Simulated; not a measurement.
# Ge7As6Se9: the cost of one run

Program: an electronic-structure code. Level of theory: DFT PBE+D3(BJ), scalar-relativistic, plane waves, PAW. These are calculated values, not measurements.

### 1 The structure to begin with

The cell holds 22 atoms (As6Ge7Se9): a = 8.354 Å, b = 8.543 Å, c = 8.364 Å, α = 87.71°, β = 92.32°, γ = 94.69°.

It is the last frame of an earlier stage of the same melt, run at 760 K.

Its coordinates follow in the input file.

### 2 Langevin stage at 300 K

One k point, a Fermi-Dirac width of 0.050 eV and a fixed cell.

Contents of input.yaml:

```yaml
crystal:
  lattice:
    - [8.34484, -0.344113, -0.165992]
    - [-0.344113, 8.534715, 0.165706]
    - [-0.165992, 0.165706, 8.36041]
  atoms:
    - { symbol: As, position: [0.9798982612, 0.2448250684, 0.8473234875] }
    - { symbol: As, position: [0.62667962, 0.448714905, 0.2776548257] }
    - { symbol: As, position: [0.8641266404, 0.8859070062, 0.0462422464] }
    - { symbol: As, position: [0.8473115278, 0.5359814868, 0.9045124522] }
    - { symbol: As, position: [0.4004200046, 0.7841251247, 0.6355581408] }
    - { symbol: As, position: [0.3990242611, 0.5701945404, 0.1439863005] }
    - { symbol: Se, position: [0.9407656802, 0.2204696531, 0.5447429334] }
    - { symbol: Se, position: [0.5271812812, 0.8003462162, 0.9095343359] }
    - { symbol: Se, position: [0.8261042804, 0.7889079993, 0.3110541696] }
    - { symbol: Se, position: [0.8800530789, 0.6622957625, 0.6191634917] }
    - { symbol: Se, position: [0.0070318069, 0.3084106273, 0.1923609387] }
    - { symbol: Se, position: [0.6080590692, 0.1654235149, 0.7928322191] }
    - { symbol: Se, position: [0.252869664, 0.4794345164, 0.7971981556] }
    - { symbol: Se, position: [0.1827170415, 0.9208572749, 0.03305803] }
    - { symbol: Se, position: [0.4637652913, 0.1885569819, 0.3649515409] }
    - { symbol: Ge, position: [0.1869733349, 0.3611631492, 0.4284114214] }
    - { symbol: Ge, position: [0.318773919, 0.9008344325, 0.2923975327] }
    - { symbol: Ge, position: [0.3938090496, 0.0742010886, 0.632727897] }
    - { symbol: Ge, position: [0.0449219084, 0.9034385293, 0.6812356236] }
    - { symbol: Ge, position: [0.2478411212, 0.6508805839, 0.4184132081] }
    - { symbol: Ge, position: [0.306180103, 0.272795535, 0.0913949628] }
    - { symbol: Ge, position: [0.5433563291, 0.439393857, 0.8953487781] }
  symmetry: { detect: false }
basis:
  ecutwfc: 420
  xc_grid: 1
kpoints:
  mp_grid: { grid: [1, 1, 1], shift: [0.25, 0.25, 0.25] }
hamiltonian:
  xc: pbe
  dispersion: d3bj
scf:
  occupations: { method: fermi_dirac, width: 0.05 }
  lower_state_search: "off"
  convergence: { dr2_threshold: 1.0e-05 }
output:
  forces: true
  stress: true
md:
  timestep: 3.0
  n_steps: 52
  ensemble: nvt_langevin
  friction: 0.03
  temperature: 300.0
  initial_velocities: maxwell_boltzmann
  seed: 81371
```

Launch:

```
dft run input.yaml --threads 2 --pin off --max-ram 5120MiB --backend cpu --events-out ev --progress --plain --runs-dir out
```

What time and memory should one allow on 2 threads of Arm Neoverse V1, shared host?

About 6.3 min, with a peak of 1 GiB.
